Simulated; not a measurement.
# Ge7As6Se9: melt and quench

Aim: for Ge7As6Se9, make an amorphous cell by melting and quenching in short dynamics.

Program: an electronic-structure code. Level of theory: DFT PBE+D3(BJ), scalar-relativistic, plane waves, PAW. These are calculated values, not measurements.

### 1 The structure to begin with

The cell holds 22 atoms (As6Ge7Se9): a = 8.354 Å, b = 8.543 Å, c = 8.364 Å, α = 87.71°, β = 92.32°, γ = 94.69°.

It is the last frame of an earlier stage of the same melt, run at 760 K.

Its coordinates follow in the input file.

### 2 Langevin stage at 300 K

One k point, a Fermi-Dirac width of 0.050 eV and a fixed cell.

Contents of input.yaml:

```yaml
crystal:
  lattice:
    - [8.34484, -0.344113, -0.165992]
    - [-0.344113, 8.534715, 0.165706]
    - [-0.165992, 0.165706, 8.36041]
  atoms:
    - { symbol: As, position: [0.9798982612, 0.2448250684, 0.8473234875] }
    - { symbol: As, position: [0.62667962, 0.448714905, 0.2776548257] }
    - { symbol: As, position: [0.8641266404, 0.8859070062, 0.0462422464] }
    - { symbol: As, position: [0.8473115278, 0.5359814868, 0.9045124522] }
    - { symbol: As, position: [0.4004200046, 0.7841251247, 0.6355581408] }
    - { symbol: As, position: [0.3990242611, 0.5701945404, 0.1439863005] }
    - { symbol: Se, position: [0.9407656802, 0.2204696531, 0.5447429334] }
    - { symbol: Se, position: [0.5271812812, 0.8003462162, 0.9095343359] }
    - { symbol: Se, position: [0.8261042804, 0.7889079993, 0.3110541696] }
    - { symbol: Se, position: [0.8800530789, 0.6622957625, 0.6191634917] }
    - { symbol: Se, position: [0.0070318069, 0.3084106273, 0.1923609387] }
    - { symbol: Se, position: [0.6080590692, 0.1654235149, 0.7928322191] }
    - { symbol: Se, position: [0.252869664, 0.4794345164, 0.7971981556] }
    - { symbol: Se, position: [0.1827170415, 0.9208572749, 0.03305803] }
    - { symbol: Se, position: [0.4637652913, 0.1885569819, 0.3649515409] }
    - { symbol: Ge, position: [0.1869733349, 0.3611631492, 0.4284114214] }
    - { symbol: Ge, position: [0.318773919, 0.9008344325, 0.2923975327] }
    - { symbol: Ge, position: [0.3938090496, 0.0742010886, 0.632727897] }
    - { symbol: Ge, position: [0.0449219084, 0.9034385293, 0.6812356236] }
    - { symbol: Ge, position: [0.2478411212, 0.6508805839, 0.4184132081] }
    - { symbol: Ge, position: [0.306180103, 0.272795535, 0.0913949628] }
    - { symbol: Ge, position: [0.5433563291, 0.439393857, 0.8953487781] }
  symmetry: { detect: false }
basis:
  ecutwfc: 420
  xc_grid: 1
kpoints:
  mp_grid: { grid: [1, 1, 1], shift: [0.25, 0.25, 0.25] }
hamiltonian:
  xc: pbe
  dispersion: d3bj
scf:
  occupations: { method: fermi_dirac, width: 0.05 }
  lower_state_search: "off"
  convergence: { dr2_threshold: 1.0e-05 }
output:
  forces: true
  stress: true
md:
  timestep: 3.0
  n_steps: 52
  ensemble: nvt_langevin
  friction: 0.03
  temperature: 300.0
  initial_velocities: maxwell_boltzmann
  seed: 81371
```

Launch:

```
dft run input.yaml --threads 2 --pin off --max-ram 5120MiB --backend cpu --events-out ev --progress --plain --runs-dir out
```

The program printed (excerpt; [...] marks lines left out):

```text
Warning: scf.convergence.dr2_threshold = 1e-5 eV is looser than this run's default, which is 1e-7 eV or tighter. The error in the forces grows as the threshold's square root, so leave the key out unless less accurate forces are enough
Warning: output.stress: scf.convergence.dr2_threshold = 1e-5 eV is looser than the 2.2e-9 eV advised for a printed stress (1e-10 eV for each atom of the cell: 22). What an SCF threshold leaves in a stress goes as its square root, and in the free energy as the threshold itself, and one [...]
Warning: RAYON_NUM_THREADS=2 ignored (pool sized by the plan → 2); use --threads N
[...]
Pseudopotentials: kind: paw
Pseudopotential: As, paw, valence charge 15, recommended cutoff 420 eV (normal), As.paw
Pseudopotential: Se, paw, valence charge 16, recommended cutoff 420 eV (normal), Se.paw
Pseudopotential: Ge, paw, valence charge 14, recommended cutoff 420 eV (normal), Ge.paw
Functional definition: PBE
[...]
Crystal: 22 atoms, lattice volume = 594.000 Å³
Basis set: ecut = 420 eV, 11603 PW (Γ)
Bands: 200, of which v1, the nominal top of the filled ones, is band 166 counted from 1 (165 counted from 0)
Symmetry: 1 space group operations
k-points: 1
[...]
SCF iter   1: F=—  HF=-108424.786816 eV  |F-HF|=—  |Δ(HF+E_count)|=         —  Δρ=5.33e-3  dr2=4.50e-1  ethr=1.77e-3  ⟨swp⟩=6.0  Hψ=711  notcnv=0  defer=2
[...]
WARN: dispersion: an atom stands within reach of a switch of its C6 between two reference coordination numbers of its element: through that C6 alone, e_disp changes by 0.025 eV or more while the distances to its neighbours run over a stretch of 0.05 Å that contains this geometry (sites [...]
md step     0: t =     0.00 fs  T =   286.4 K  F+E_penalty+E_count = -108424.70475837 eV  E_kin = 0.814338 eV  P_inst = -1.4204 GPa  (7 SCF iters)
[...]
md step     1: t =     3.00 fs  T =   290.5 K  F+E_penalty+E_count = -108424.69474480 eV  E_kin = 0.826038 eV  P_inst = -1.3764 GPa  (4 SCF iters)
[...]
SCF iter   5: F=-108424.693082 eV  HF=-108424.693083 eV  |F-HF|=8.79e-7  |Δ(HF+E_count)|=   1.39e-6  Δρ=9.75e-6  dr2=1.29e-6  ethr=3.01e-9  ⟨swp⟩=3.0  Hψ=532  notcnv=0
```

### 3 The output, continued: Langevin dynamics at 300 K from the last frame before

The log, continued (excerpt; [...] marks lines left out):

```text
WARN: dispersion: an atom stands within reach of a switch of its C6 between two reference coordination numbers of its element: through that C6 alone, e_disp changes by 0.025 eV or more while the distances to its neighbours run over a stretch of 0.05 Å that contains this geometry (sites [...]
md step     2: t =     6.00 fs  T =   263.6 K  F+E_penalty+E_count = -108424.69308217 eV  E_kin = 0.749538 eV  P_inst = -1.3427 GPa  (5 SCF iters)
[...]
md step    14: t =    42.00 fs  T =   367.4 K  F+E_penalty+E_count = -108425.20906001 eV  E_kin = 1.044730 eV  P_inst = -0.4473 GPa  (3 SCF iters)
[...]
md step    26: t =    78.00 fs  T =   461.6 K  F+E_penalty+E_count = -108426.07513293 eV  E_kin = 1.312765 eV  P_inst = 0.2708 GPa  (4 SCF iters)
[...]
md step    38: t =   114.00 fs  T =   321.2 K  F+E_penalty+E_count = -108426.30333069 eV  E_kin = 0.913294 eV  P_inst = 0.4255 GPa  (4 SCF iters)
[...]
md step    52: t =   156.00 fs  T =   249.0 K  F+E_penalty+E_count = -108426.35713144 eV  E_kin = 0.708042 eV  P_inst = 0.2417 GPa  (5 SCF iters)
SCF converged after 5 iterations
Free energy (F): -108426.357131 eV
[...]
E sigma→0 (E₀):  -108426.345321 eV
Entropy (-TS):   -0.023621 eV (-1.074 meV/atom)
Fermi energy:    6.918740 eV
[...]
--- Forces (eV/Å), atoms counted from 1 ---
  atom   1  As    -0.85544579    -0.32300650     0.22172925
  atom   2  As     0.58715245     0.25822680    -0.34600803
  atom   3  As    -0.08075132     0.14970895    -0.49170084
  atom   4  As     1.00489909    -0.11869784     0.68975776
  atom   5  As    -0.09630572    -0.24295183    -0.03604933
  atom   6  As    -0.20508891    -0.32623442    -0.00140115
  atom   7  Se    -0.44046945    -0.19715418     0.55698721
  atom   8  Se     0.12058356    -0.40493355     0.15997850
[...]
--- Stress (GPa, compression-positive) ---
       -0.564747       0.337771      -0.964536
        0.337772      -0.162818      -1.771203
       -0.964533      -1.771207       1.070830
  P = ⅓ Tr σ = 0.1144 GPa (1.144 kbar)
--- MD trajectory: 52 steps, t = 0.0 → 156.0 fs ---
  final state: T = 249.0 K   F+E_penalty+E_count = -108426.35713144 eV   E_kin = 0.708042 eV
```

Run time: 6.3 min. Hardware: 2 threads of Arm Neoverse V1, shared host; peak memory 1 GiB.

### 4 What the atoms did

The trajectory, every 3 steps (energies from step 0); msd is the mean square displacement from the start, the centre of mass held:

```csv
time (fs),T (K),potential energy change (meV/atom),pressure (GPa),msd Ge (Å²),msd Se (Å²),msd As (Å²)
0.0,286,0.0,-1.4,0.000,0.000,0.000
9.0,266,0.5,-1.3,0.001,0.001,0.001
18.0,260,0.5,-1.1,0.003,0.003,0.002
27.0,274,-4.9,-0.9,0.004,0.006,0.004
36.0,357,-15.1,-0.6,0.007,0.009,0.006
45.0,401,-26.9,-0.4,0.011,0.014,0.009
54.0,422,-39.3,-0.2,0.018,0.019,0.013
63.0,458,-48.0,0.1,0.026,0.026,0.019
72.0,484,-57.5,0.2,0.034,0.033,0.025
81.0,416,-64.2,0.3,0.043,0.039,0.034
90.0,391,-67.4,0.3,0.055,0.046,0.041
99.0,382,-69.6,0.4,0.066,0.053,0.046
108.0,391,-71.7,0.5,0.081,0.059,0.052
117.0,320,-72.6,0.4,0.096,0.063,0.059
126.0,350,-72.0,0.4,0.110,0.066,0.067
135.0,265,-73.2,0.4,0.120,0.067,0.071
144.0,234,-74.5,0.3,0.123,0.068,0.076
153.0,295,-75.2,0.3,0.125,0.069,0.077
156.0,249,-75.1,0.2,0.127,0.069,0.078
```

time (fs), T (K) and a bar:
```
      0.0        286 #####
      6.0        264 ###
     15.0        305 ########
     21.0        305 ########
     27.0        274 ####
     33.0        334 ###########
     42.0        367 ###############
     48.0        454 ##########################
     54.0        422 ######################
     60.0        491 ##############################
     69.0        483 #############################
     75.0        439 ########################
     81.0        416 #####################
     87.0        371 ################
     96.0        355 ##############
    102.0        356 ##############
    108.0        391 ##################
    114.0        321 ##########
    123.0        379 #################
    129.0        256 ##
    135.0        265 ###
    141.0        241 
    150.0        259 ##
    156.0        249 #
```

Pair distribution over the second half of the run:

```
r (Å)  g Se–Se  g Se–Ge  g As–Se
 0.68     0.00     0.00     0.00
 0.84     0.00     0.00     0.00
 1.00     0.00     0.00     0.00
 1.16     0.00     0.00     0.00
 1.32     0.00     0.00     0.00
 1.48     0.00     0.00     0.00
 1.64     0.00     0.00     0.00
 1.80     0.00     0.00     0.00
 1.96     0.00     0.00     0.00
 2.12     0.00     0.00     0.06
 2.28     0.00     0.98     2.66
 2.44     0.00     3.73     2.84
 2.60     0.00     2.23     1.08
 2.76     0.00     2.23     0.51
 2.92     0.00     0.50     0.70
 3.08     0.53     0.65     0.97
 3.24     1.18     0.68     1.05
 3.40     0.98     0.77     1.14
 3.56     1.68     0.79     1.20
 3.72     2.58     1.35     2.39
 3.88     1.32     0.94     1.27
 4.04     2.22     1.66     1.98
```

First peaks of g(r) (not always the tallest), and, where a minimum follows, the mean number of second-named atoms round a first-named one up to the next minimum:

```
 pair  peak (Å)  height  minimum (Å)  neighbours
Se–Se      3.72     2.6            -           -
Se–Ge      2.44     3.7         2.92         1.5
As–Se      2.36     3.5         2.68         1.2
```

### 5 Frames from the trajectory

Positions (Å) and forces (eV/Å):

```xyz
22
Lattice="8.345 -0.344 -0.166 -0.344 8.535 0.166 -0.166 0.166 8.360" Properties=species:S:1:pos:R:3:forces:R:3 pbc="T T T" time_fs=30.0 T=291 dE=-0.1648
As    7.984    1.936    6.944   -0.054    1.248   -0.775
As    5.020    3.661    2.266   -0.314    0.032   -0.699
As    6.837    7.235    0.455    0.575    0.490   -1.947
As    6.696    4.393    7.462    0.876    0.128   -0.772
As    2.985    6.636    5.444   -0.287    0.075    0.144
As    3.083    4.777    1.242    0.555    0.174    0.594
Se    7.715    1.681    4.446   -0.167   -0.068    0.681
Se    3.949    6.853    7.560    0.170   -0.607    0.633
Se    6.595    6.546    2.486   -0.679   -0.332    1.566
Se    6.939    5.433    5.121   -0.049   -0.684    0.983
Se   -0.098    2.616    1.607    0.705    0.119    0.003
Se    4.984    1.382    6.571    0.278    0.666    0.455
Se    1.833    4.142    6.734   -0.406   -1.019   -0.097
Se    1.140    7.800    0.393   -0.015    0.205   -0.083
Se    3.733    1.498    3.070   -0.137    0.534   -0.910
Ge    1.350    3.086    3.606   -0.494   -0.727    0.529
Ge    2.361    7.627    2.486    0.454    0.521   -1.183
Ge    3.159    0.583    5.262   -0.399    0.151    0.852
Ge    0.021    7.703    5.806    0.451   -0.115    0.194
Ge    1.783    5.577    3.519   -0.278   -0.441    0.275
Ge    2.405    2.222    0.789   -0.507    0.108   -0.609
Ge    4.298    3.675    7.476   -0.278   -0.460    0.167
22
Lattice="8.345 -0.344 -0.166 -0.344 8.535 0.166 -0.166 0.166 8.360" Properties=species:S:1:pos:R:3:forces:R:3 pbc="T T T" time_fs=63.0 T=458 dE=-1.0559
As    8.017    2.084    6.852    0.233    0.749   -0.139
As    4.957    3.700    2.236    0.184   -0.125   -0.564
As    6.886    7.247    0.366    0.022    0.034   -0.735
As    6.700    4.383    7.379    0.529    0.166   -0.029
As    2.946    6.685    5.497   -0.311   -0.235   -0.020
As    3.079    4.843    1.305    0.049    0.080    0.193
Se    7.696    1.791    4.522   -0.269   -0.158   -0.570
Se    3.959    6.804    7.616    0.111   -0.352    0.375
Se    6.554    6.600    2.472   -0.500   -0.058    0.657
Se    6.899    5.367    5.175   -0.178   -0.477    0.102
Se   -0.091    2.595    1.469    0.592    0.159    0.830
Se    5.062    1.493    6.604   -0.106   -0.286   -0.055
Se    1.833    4.013    6.767   -0.550   -0.622   -0.133
Se    1.061    7.756    0.385    0.047    0.208   -0.674
Se    3.705    1.524    3.125   -0.171    0.470   -0.793
Ge    1.348    3.014    3.534   -0.694   -0.379    0.475
Ge    2.401    7.607    2.342    0.624    0.178   -0.245
Ge    3.133    0.626    5.331   -0.081    0.333    0.939
Ge    0.067    7.549    5.789    0.506    0.074    0.075
Ge    1.779    5.533    3.488   -0.057    0.063    0.481
Ge    2.339    2.272    0.792   -0.182    0.119   -0.663
Ge    4.268    3.600    7.445    0.202    0.058    0.493
22
Lattice="8.345 -0.344 -0.166 -0.344 8.535 0.166 -0.166 0.166 8.360" Properties=species:S:1:pos:R:3:forces:R:3 pbc="T T T" time_fs=93.0 T=330 dE=-1.4924
As    8.117    2.196    6.794   -0.411   -0.154    0.068
As    4.878    3.667    2.152    0.742   -0.264   -0.365
As    6.913    7.345    0.309   -0.464   -0.233    0.349
As    6.716    4.401    7.370    0.544    0.033    0.580
As    2.885    6.697    5.514    0.069    0.097    0.538
As    3.035    4.849    1.334   -0.480    0.307   -0.017
Se    7.690    1.824    4.478   -0.471   -0.243   -0.328
Se    3.959    6.740    7.710   -0.133   -0.284   -0.125
Se    6.490    6.702    2.481   -0.194    0.181   -0.232
Se    6.851    5.298    5.228   -0.097    0.119   -0.780
Se   -0.043    2.609    1.436    0.434    0.124    0.956
Se    5.077    1.487    6.567   -0.060   -0.508    0.000
Se    1.823    3.855    6.837   -0.189    0.220   -0.497
Se    1.036    7.868    0.345    0.246    0.036   -0.562
Se    3.687    1.564    3.162   -0.201    0.211   -0.599
Ge    1.346    2.948    3.578   -0.475    0.311    0.058
Ge    2.513    7.663    2.243    0.583   -0.200    0.078
Ge    3.050    0.712    5.404    0.109   -0.037    0.657
Ge    0.110    7.457    5.826    0.283    0.047   -0.095
Ge    1.741    5.556    3.518   -0.050    0.103    0.090
Ge    2.338    2.250    0.737   -0.148   -0.001   -0.384
Ge    4.326    3.561    7.460    0.365    0.135    0.609
22
Lattice="8.345 -0.344 -0.166 -0.344 8.535 0.166 -0.166 0.166 8.360" Properties=species:S:1:pos:R:3:forces:R:3 pbc="T T T" time_fs=126.0 T=350 dE=-1.5836
As    8.153    2.199    6.729   -1.020   -0.590    0.360
As    4.826    3.607    2.112    0.481    0.024   -0.385
As    6.913    7.429    0.336   -0.543   -0.294    0.589
As    6.696    4.409    7.411    0.609   -0.164    0.735
As    2.877    6.690    5.575   -0.101    0.233    0.169
As    2.978    4.917    1.350   -0.252   -0.063    0.048
Se    7.661    1.831    4.400   -0.309   -0.225    0.119
Se    3.975    6.698    7.697    0.019   -0.333    0.251
Se    6.433    6.747    2.494   -0.027    0.278   -0.409
Se    6.814    5.186    5.258   -0.028    0.582   -1.118
Se    0.020    2.701    1.485    0.278    0.015    0.686
Se    5.062    1.467    6.500    0.476   -0.386    0.253
Se    1.830    3.747    6.839    0.206    0.754   -0.649
Se    1.044    7.919    0.331    0.086    0.067   -0.665
Se    3.654    1.565    3.143   -0.263   -0.003   -0.008
Ge    1.362    2.986    3.654   -0.396    0.257   -0.073
Ge    2.610    7.686    2.136    0.693   -0.340    0.473
Ge    3.015    0.759    5.537   -0.289   -0.270   -0.043
Ge    0.123    7.347    5.937    0.160   -0.019   -0.261
Ge    1.704    5.579    3.568    0.043    0.317   -0.067
Ge    2.361    2.231    0.803   -0.230   -0.036   -0.488
Ge    4.341    3.471    7.573    0.407    0.194    0.485
22
Lattice="8.345 -0.344 -0.166 -0.344 8.535 0.166 -0.166 0.166 8.360" Properties=species:S:1:pos:R:3:forces:R:3 pbc="T T T" time_fs=156.0 T=249 dE=-1.6524
As    8.158    2.156    6.740   -0.855   -0.323    0.222
As    4.793    3.503    2.108    0.587    0.258   -0.346
As    6.922    7.442    0.436   -0.081    0.150   -0.492
As    6.674    4.387    7.427    1.005   -0.119    0.690
As    2.846    6.747    5.598   -0.096   -0.243   -0.036
As    2.987    4.958    1.396   -0.205   -0.326   -0.001
Se    7.655    1.759    4.352   -0.440   -0.197    0.557
Se    3.943    6.660    7.717    0.121   -0.405    0.160
Se    6.364    6.749    2.468   -0.071    0.029    0.544
Se    6.796    5.181    5.263   -0.314    0.245   -1.119
Se   -0.032    2.803    1.540    0.571   -0.133    0.311
Se    5.128    1.478    6.480    0.009   -0.386    0.198
Se    1.809    3.763    6.762    0.136    0.589   -0.381
Se    1.118    7.905    0.298   -0.268    0.135   -0.281
Se    3.679    1.537    3.173   -0.532   -0.080   -0.066
Ge    1.335    2.996    3.728   -0.047    0.274   -0.241
Ge    2.637    7.669    2.178    0.518   -0.169    0.297
Ge    3.006    0.722    5.619   -0.054    0.167    0.053
Ge    0.062    7.282    5.929    0.366    0.303   -0.146
Ge    1.612    5.617    3.564    0.142    0.313    0.081
Ge    2.364    2.300    0.805   -0.496   -0.011   -0.374
Ge    4.370    3.470    7.578    0.006   -0.070    0.371
```

### 6 Summary of the stages

Means over the second half of each stage, earlier sessions' stages included (the first, hottest stages at a lower cutoff are left out); the pressure holds its kinetic part:

```csv
thermostat (K),duration (fs),mean T (K),mean P (GPa),mean potential energy over the last stage (meV/atom),largest msd at the end (Å²),wall time
1900,108,1670,0.1,166,0.35,5.2 min
1370,99,1575,0.1,104,0.27,4.6 min
760,114,865,-1.1,78,0.10,4.9 min
300,156,331,0.3,0,0.13,6.3 min
```

### 7 Summary of results

```
                               quantity                          value
                          300 K: length               52 steps of 3 fs
300 K: temperature, first and last step                  286 and 249 K
        300 K: temperature, second half  mean 331 K, from 234 to 462 K
```

Against a set 300 K the second half averages 331 K, going from 462 to 249 K over that half. The thermostat is lowered by 1600 K within 369 fs (some 4×10^15 K/s), far faster than any real quench. In the hottest stage of the table the atoms move only 0.35 Å² in mean square, too little to forget where they started, so this is no equilibrated liquid. Averages from a run of 156 fs with 22 atoms are rough. The log warns that the dispersion term switches its coefficients with the atoms' coordination near these geometries, so kinks or extra dips may come from it and not from the bonding.
